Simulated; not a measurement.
## Notes on ScB₂

```
CELL_PARAMETERS angstrom
3.12380 0.00000 0.00000
-1.56190 2.70529 0.00000
0.00000 0.00000 3.63031
ATOMIC_POSITIONS crystal
B 0.33330 0.66670 0.50000
B 0.66660 0.33330 0.50000
Sc 0.00000 0.00000 0.00000
```

Level: PBE, no spin polarisation; 420 eV; 12×12×9 Γ-centred mesh; fermi-dirac occupations (width 0.1 eV); the program, fixed geometry.

Problem. How is the charge shared?

Solution. Bader charges in e: Sc +1.52, B -0.76. In the mean Sc gives up most and B takes most.

Problem. Is the cell too large or too small?

Solution. The pressure is -2.4 GPa (compression positive), so with the atoms held at these fractions the cell would first shrink. The principal stresses -9.9, 1.4, 1.4 GPa differ, so its shape would change too.

Problem. Is there a gap?

Solution. It is a metal, with about 1 states/eV a cell as the mean within 0.25 eV of the Fermi level, mostly Sc d (67 %) and B p (28 %).

Problem. What is the formation energy?

Solution. -0.83 eV an atom against the elements' usual phases (free molecules for gases, crystals otherwise, with no correction for O₂ or N₂), so it is bound against them; other compounds may still compete. Relaxing would lower it.

Origin: a known structure type with other elements, at an estimated volume, so it need not be a known compound.

The run behind this (3 atoms in its input) took 17 s of wall time on one thread (processor not recorded). The program was a development build.
